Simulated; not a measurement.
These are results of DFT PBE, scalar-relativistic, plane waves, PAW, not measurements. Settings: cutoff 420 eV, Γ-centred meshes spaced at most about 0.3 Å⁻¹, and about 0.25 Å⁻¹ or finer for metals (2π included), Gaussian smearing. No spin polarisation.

These are static total energies at zero pressure.

Two relaxed structures of Tl₂SiI₂:

A.

```yaml
crystal:
  lattice:
    - [-2.13780, 2.13780, 9.65708]
    - [2.13780, -2.13780, 9.65708]
    - [2.13780, 2.13780, -9.65708]
  atoms:
    - { symbol: Tl, position: [0.75000, 0.25000, 0.50000] }
    - { symbol: Tl, position: [0.25000, 0.75000, 0.50000] }
    - { symbol: Si, position: [0.00000, 0.00000, 0.00000] }
    - { symbol: I, position: [0.40729, 0.40729, 0.00000] }
    - { symbol: I, position: [0.59271, 0.59271, 0.00000] }
```

B.

```yaml
crystal:
  lattice:
    - [-2.19629, 2.19629, 9.70205]
    - [2.19629, -2.19629, 9.70205]
    - [2.19629, 2.19629, -9.70205]
  atoms:
    - { symbol: Tl, position: [0.41550, 0.41550, 0.00000] }
    - { symbol: Tl, position: [0.58450, 0.58450, 0.00000] }
    - { symbol: Si, position: [0.00000, 0.00000, 0.00000] }
    - { symbol: I, position: [0.15710, 0.15710, 0.00000] }
    - { symbol: I, position: [0.84290, 0.84290, 0.00000] }
```

Question: Which would you expect to be lower, and how large is the difference?

Answer: B is lower, by 0.32 eV/atom. A has space group I4/mmm (No. 139), 35.3 Å³/atom and no gap on its mesh; B has space group I4/mmm (No. 139), 37.4 Å³/atom and no gap. The shortest distance is 3.02 Å (Tl–Tl) in A and 3.05 Å (Si–I) in B. Even the lower one lies +0.04 eV/atom against the reference forms of the elements (uncorrected), so neither is stable at this level. In A, Tl is surrounded by 4 Tl at 3.02 Å and 4 I at 3.71 Å; around Si lie 8 I at 3.51 Å and 4 Si at 4.28 Å (long contacts); around I lie 4 Si at 3.51 Å, 1 I at 3.58 Å, 4 Tl at 3.71 Å and 4 I at 4.28 Å. In B, around Tl lie 1 Tl at 3.28 Å, 4 I at 3.41 Å and 4 Si at 3.51 Å; around Si lie 2 I at 3.05 Å and 8 Tl at 3.51 Å; around I lie 1 Si at 3.05 Å and 4 Tl at 3.41 Å. Both come from invented guesses.

No dispersion correction is applied, so the spacing and binding between layers, chains or molecules are poorly described (I4/mmm at 37.4 Å³/atom), and this can change margins and order among such cells. Spin–orbit coupling, which can matter for I and Tl, is left out. The zero gap of I4/mmm at 37.4 Å³/atom may come from the functional, which often closes small gaps. Cells relaxed within their symmetry can be saddle points.
